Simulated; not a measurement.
A relaxation computed with an electronic-structure code, from input to last step.

```yaml
crystal:
  lattice:
    - [3.6087727018, 0.0, 0.0]
    - [-1.8043863509, 3.1252888363, 0.0]
    - [0.0, 0.0, 6.0286128641]
  atoms:
    - { symbol: Sc, position: [0.0, 0.0, 0.0] }
    - { symbol: Sc, position: [0.0, 0.0, 0.5] }
    - { symbol: O, position: [0.3333333333, 0.6666666667, 0.7119] }
    - { symbol: O, position: [0.6666666667, 0.3333333333, 0.2119] }
    - { symbol: F, position: [0.3333333333, 0.6666666667, 0.2752] }
    - { symbol: F, position: [0.6666666667, 0.3333333333, 0.7752] }
basis:
  ecutwfc: 420
kpoints:
  mp_grid: { grid: [6, 6, 4] }
hamiltonian:
  xc: pbe
scf:
  occupations: { method: gaussian, width: 0.1 }
  lower_state_search: "off"
output:
  forces: true
  stress: true
  eigenvalues: true
relax:
  adjacent_minimum: "off"
  f_tol: 0.04
  max_steps: 70
  cell: { stress_tol: 0.4 }
```

```bash
dft run input.yaml --threads 1 --pin off --max-ram 2560MiB --backend cpu --events-out ev --progress --plain --runs-dir out
```

Theory: DFT PBE, scalar-relativistic, plane waves, PAW.

Of 29 frames 10 are shown, positions in Å and forces in eV/Å; the SCF threshold varies from step to step. Steps run on the plane waves of an earlier cell, with a Pulay correction in the pressure. The basis is chosen afresh for the last frame, the zero of the energies, and at times for earlier ones too; energy and pressure step there, also at an unchanged geometry. Here that happened at steps 12 (-137 meV/atom, 10.6 GPa), 18 (-35 meV/atom, 3.3 GPa), 23 (-13 meV/atom, 0.7 GPa), 26 (-5 meV/atom, 0.2 GPa); the frames before carry an error of that size. The end is built of layers, and without a dispersion correction their distances are poorly fixed.

```xyz
6
Lattice="3.6088 0.0000 0.0000 -1.8044 3.1253 0.0000 0.0000 0.0000 6.0286" Properties=species:S:1:pos:R:3:forces:R:3 pbc="T T T" step=1 free_energy_over_end_meV_per_atom=1164.34 pressure_GPa=-5.55
Sc    0.0000    0.0000    0.0000    0.0000    0.0000    0.1151
Sc    0.0000    0.0000    3.0143    0.0000    0.0000    0.1151
O     0.0000    2.0835    4.2918    0.0000    0.0000   -1.7183
O     1.8044    1.0418    1.2775    0.0000    0.0000   -1.7183
F     0.0000    2.0835    1.6591    0.0000    0.0000    1.6033
F     1.8044    1.0418    4.6734    0.0000    0.0000    1.6033
6
Lattice="3.4529 0.0000 0.0000 -1.7265 2.9903 0.0000 0.0000 0.0000 6.2141" Properties=species:S:1:pos:R:3:forces:R:3 pbc="T T T" step=4 free_energy_over_end_meV_per_atom=827.63 pressure_GPa=6.80
Sc    0.0000    0.0000    0.0152    0.0000    0.0000    0.4720
Sc    0.0000    0.0000    3.1223    0.0000    0.0000    0.4720
O     0.0000    1.9935    4.1263    0.0000    0.0000   -0.6246
O     1.7265    0.9968    1.0192    0.0000    0.0000   -0.6246
F     0.0000    1.9935    1.9924    0.0000    0.0000    0.1528
F     1.7265    0.9968    5.0995    0.0000    0.0000    0.1528
6
Lattice="3.2933 0.0000 0.0000 -1.6466 2.8521 0.0000 0.0000 0.0000 7.0904" Properties=species:S:1:pos:R:3:forces:R:3 pbc="T T T" step=7 free_energy_over_end_meV_per_atom=464.71 pressure_GPa=4.06
Sc    0.0000    0.0000    0.1064    0.0000    0.0000    0.5506
Sc    0.0000    0.0000    3.6516    0.0000    0.0000    0.5506
O     0.0000    1.9014    4.5367    0.0000    0.0000   -0.9131
O     1.6466    0.9507    0.9914    0.0000    0.0000   -0.9131
F     0.0000    1.9014    2.3559    0.0000    0.0000    0.3630
F     1.6466    0.9507    5.9011    0.0000    0.0000    0.3630
6
Lattice="3.1701 0.0000 0.0000 -1.5850 2.7453 0.0000 0.0000 0.0000 7.7190" Properties=species:S:1:pos:R:3:forces:R:3 pbc="T T T" step=10 free_energy_over_end_meV_per_atom=359.53 pressure_GPa=1.53
Sc    0.0000    0.0000    0.1341    0.0000    0.0000   -0.1047
Sc    0.0000    0.0000    3.9936    0.0000    0.0000   -0.1047
O     0.0000    1.8302    4.8422    0.0000    0.0000    0.0372
O     1.5850    0.9151    0.9827    0.0000    0.0000    0.0372
F     0.0000    1.8302    2.6431    0.0000    0.0000    0.0677
F     1.5850    0.9151    6.5027    0.0000    0.0000    0.0677
6
Lattice="3.1666 0.0000 0.0000 -1.5833 2.7423 0.0000 0.0000 0.0000 8.0097" Properties=species:S:1:pos:R:3:forces:R:3 pbc="T T T" step=13 free_energy_over_end_meV_per_atom=159.29 pressure_GPa=7.54
Sc    0.0000    0.0000    0.1224    0.0000    0.0000    0.0759
Sc    0.0000    0.0000    4.1272    0.0000    0.0000    0.0759
O     0.0000    1.8282    5.0049    0.0000    0.0000   -0.0338
O     1.5833    0.9141    1.0001    0.0000    0.0000   -0.0338
F     0.0000    1.8282    2.7791    0.0000    0.0000   -0.0422
F     1.5833    0.9141    6.7839    0.0000    0.0000   -0.0422
6
Lattice="3.1276 0.0000 0.0000 -1.5638 2.7086 0.0000 0.0000 0.0000 8.9319" Properties=species:S:1:pos:R:3:forces:R:3 pbc="T T T" step=17 free_energy_over_end_meV_per_atom=77.04 pressure_GPa=0.05
Sc    0.0000    0.0000    0.1234    0.0000    0.0000   -0.0046
Sc    0.0000    0.0000    4.5893    0.0000    0.0000   -0.0046
O     0.0000    1.8057    5.4954    0.0000    0.0000    0.0093
O     1.5638    0.9029    1.0295    0.0000    0.0000    0.0093
F     0.0000    1.8057    3.1979    0.0000    0.0000   -0.0048
F     1.5638    0.9029    7.6639    0.0000    0.0000   -0.0048
6
Lattice="3.1286 0.0000 0.0000 -1.5643 2.7094 0.0000 0.0000 0.0000 9.5272" Properties=species:S:1:pos:R:3:forces:R:3 pbc="T T T" step=20 free_energy_over_end_meV_per_atom=21.57 pressure_GPa=1.28
Sc    0.0000    0.0000    0.1231    0.0000    0.0000   -0.0202
Sc    0.0000    0.0000    4.8867    0.0000    0.0000   -0.0202
O     0.0000    1.8063    5.7924    0.0000    0.0000    0.1181
O     1.5643    0.9031    1.0288    0.0000    0.0000    0.1181
F     0.0000    1.8063    3.4888    0.0000    0.0000   -0.0983
F     1.5643    0.9031    8.2524    0.0000    0.0000   -0.0983
6
Lattice="3.1283 0.0000 0.0000 -1.5641 2.7092 0.0000 0.0000 0.0000 9.7836" Properties=species:S:1:pos:R:3:forces:R:3 pbc="T T T" step=23 free_energy_over_end_meV_per_atom=8.54 pressure_GPa=0.70
Sc    0.0000    0.0000    0.1227    0.0000    0.0000   -0.0024
Sc    0.0000    0.0000    5.0145    0.0000    0.0000   -0.0024
O     0.0000    1.8061    5.9271    0.0000    0.0000   -0.0101
O     1.5641    0.9031    1.0353    0.0000    0.0000   -0.0101
F     0.0000    1.8061    3.6075    0.0000    0.0000    0.0125
F     1.5641    0.9031    8.4993    0.0000    0.0000    0.0125
6
Lattice="3.1272 0.0000 0.0000 -1.5636 2.7082 0.0000 0.0000 0.0000 10.3224" Properties=species:S:1:pos:R:3:forces:R:3 pbc="T T T" step=26 free_energy_over_end_meV_per_atom=1.85 pressure_GPa=0.31
Sc    0.0000    0.0000    0.1202    0.0000    0.0000   -0.0001
Sc    0.0000    0.0000    5.2814    0.0000    0.0000   -0.0001
O     0.0000    1.8055    6.1953    0.0000    0.0000    0.0250
O     1.5636    0.9027    1.0341    0.0000    0.0000    0.0250
F     0.0000    1.8055    3.8737    0.0000    0.0000   -0.0249
F     1.5636    0.9027    9.0349    0.0000    0.0000   -0.0249
6
Lattice="3.1254 0.0000 0.0000 -1.5627 2.7067 0.0000 0.0000 0.0000 10.6749" Properties=species:S:1:pos:R:3:forces:R:3 pbc="T T T" step=29 free_energy_over_end_meV_per_atom=0.00 pressure_GPa=0.02
Sc    0.0000    0.0000    0.1181    0.0000    0.0000    0.0186
Sc    0.0000    0.0000    5.4555    0.0000    0.0000    0.0186
O     0.0000    1.8045    6.3740    0.0000    0.0000   -0.0366
O     1.5627    0.9022    1.0365    0.0000    0.0000   -0.0366
F     0.0000    1.8045    4.0451    0.0000    0.0000    0.0179
F     1.5627    0.9022    9.3826    0.0000    0.0000    0.0179
```

The start puts this composition into another compound's structure type, which needn't suit it. The cell swells from 11.3 to 15.1 Å³ an atom, so the end can be far from any stable crystal. At the end the space group is P6_3mc (tolerance 0.05 Å).

It took 110 s on 1 thread of Arm Neoverse V2, on a shared host, peak memory 0.35 GiB.

The k mesh is coarse.